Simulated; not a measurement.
Cu Kα1 powder pattern (kinematic, no thermal factors).
```
2θ (°)  relative intensity
 17.20                  42
 25.92                   1
 27.12                  10
 28.50                   6
 32.29                 100
 37.87                   3
 44.66                  52
 47.93                  38
 48.78                   1
 51.29                  15
 52.36                   1
 53.29                   2
 55.28                   1
 55.94                   1
 56.70                   1
 58.97                  18
 60.81                  16
 67.58                  15
 73.45                   4
 74.47                   5
 76.69                   1
 79.31                  15
 80.92                   7
 87.05                  16
 89.41                   7
```

The pattern is computed from a structure relaxed with the program, DFT PBE, scalar-relativistic, plane waves, PAW. No spin polarisation. Its elements are Pd, Pt, Se.

Question: Give the structure.

Answer: PdPtSe$_{4}$.
Space group P-3m1 (No. 164). a = 3.793 Å, b = 3.793 Å, c = 10.305 Å, α = 90.00°, β = 90.00°, γ = 120.00°
```csv
atom,site,symmetry,x,y,z
Pd,1b,-3m.,0.0000,0.0000,0.5000
Pt,1a,-3m.,0.0000,0.0000,0.0000
Se,2d,3m.,0.3333,0.6667,0.1252
Se,2d,3m.,0.3333,0.6667,0.6247
```

A pattern alone doesn't exclude other cells with like lines; this is the one computed.

It was reached by relaxing an invented guess, and it needn't be the stable form of this composition. No dispersion correction is applied, so the spacing between layers, chains or molecules is poorly fixed.

Wall-clock times with 6 atoms in the input, where recorded: PBE cell relaxation, 3 min; PBE single point, 3.6 min. They ran on one thread of Intel Xeon Platinum 8259CL (Skylake/Cascade Lake). Launch command: `dft run input.yaml --threads 1 --pin off --max-ram 2560MiB --backend cpu --events-out ev --progress --plain --runs-dir out`. This isn't a like-for-like benchmark. The hosts were shared with other jobs. The program was a development build.
